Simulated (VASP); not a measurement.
# SiS, self-consistent run: which settings are enough?

SiS, molecule in box, 2 atoms in the cell. AM05; PAW potentials Si, S (PBE set). VASP 6.6.1.

Wanted: energy within 1 meV/atom.

What the run is for: comparing ways to reach the ground state.

POSCAR:
```
SiS
1.0
    9.0000000000      0.0000000000      0.0000000000
    0.0000000000      9.0000000000      0.0000000000
    0.0000000000      0.0000000000     11.0000000000
Si S
1 1
Direct
    0.5014444400      0.5023333300      0.4153945000
    0.5014444400      0.5023333300      0.5907873200
```

## Way to the ground state

| Way to the ground state | Energy less reference (meV/atom) | Time (s) |
|---|---|---|
| PBE orbitals, then damped steps (TIME 0.5) (time of both runs) | 0.0 | 74 |
| PBE orbitals, then all bands at once (ALGO All, ISEARCH 1) (time of both runs) | 0.0 | 79 |
| plain run (ALGO Normal) | crashed | 217 |
| PBE orbitals, then ALGO Normal (time of both runs) | no result | 320 |
| ALGO Fast | no result | 299 |
| all bands at once from scratch | 0.0 | 165 |
| PBE orbitals, then damped steps (TIME 0.2) (time of both runs) | 0.0 | 79 |
| linear mixing | no result | 277 |

Chosen: PBE orbitals, then damped steps (TIME 0.5) (time of both runs); no other choice that stays within half of the tolerance saves 30 % of the time.

VASP's message at the runs that stop: EDDAV: Call to ZHEGV failed. Returncode = 12 2 16.

## The input

INCAR.step1:
```
SYSTEM = SiS
ALGO = Normal
EDIFF = 1E-5
EFERMI = MIDGAP
ENCUT = 400
GGA = PE
GGA_COMPAT = .False.
ISIF = 0
ISMEAR = 0
LASPH = .True.
LCHARG = .True.
LREAL = .False.
LWAVE = .True.
NELM = 100
NELMDL = -8
PREC = Accurate
SIGMA = 0.03
```

INCAR.step2:
```
SYSTEM = SiS
ALGO = Damped
EDIFF = 1E-6
EFERMI = MIDGAP
ENCUT = 400
GGA = AM
GGA_COMPAT = .False.
ISIF = 0
ISMEAR = 0
ISTART = 1
LASPH = .True.
LCHARG = .False.
LREAL = .False.
LWAVE = .False.
NELM = 100
NELMDL = -8
PREC = Accurate
SIGMA = 0.03
TIME = 0.5
```

KPOINTS:
```
k-points
0
Gamma
  1 1 1
```

Commands (each step's output is kept before the next begins):
```
cat potpaw_PBE.64/Si/POTCAR potpaw_PBE.64/S/POTCAR > POTCAR
cp INCAR.step1 INCAR
mpirun -np 1 vasp_gam > vasp.out
cp INCAR.step2 INCAR
mpirun -np 1 vasp_gam > vasp.out
```

The chosen input took VASP 6.6.1 74 s on 1 core (Intel Xeon Platinum 8488C (Sapphire Rapids)), a shared host.
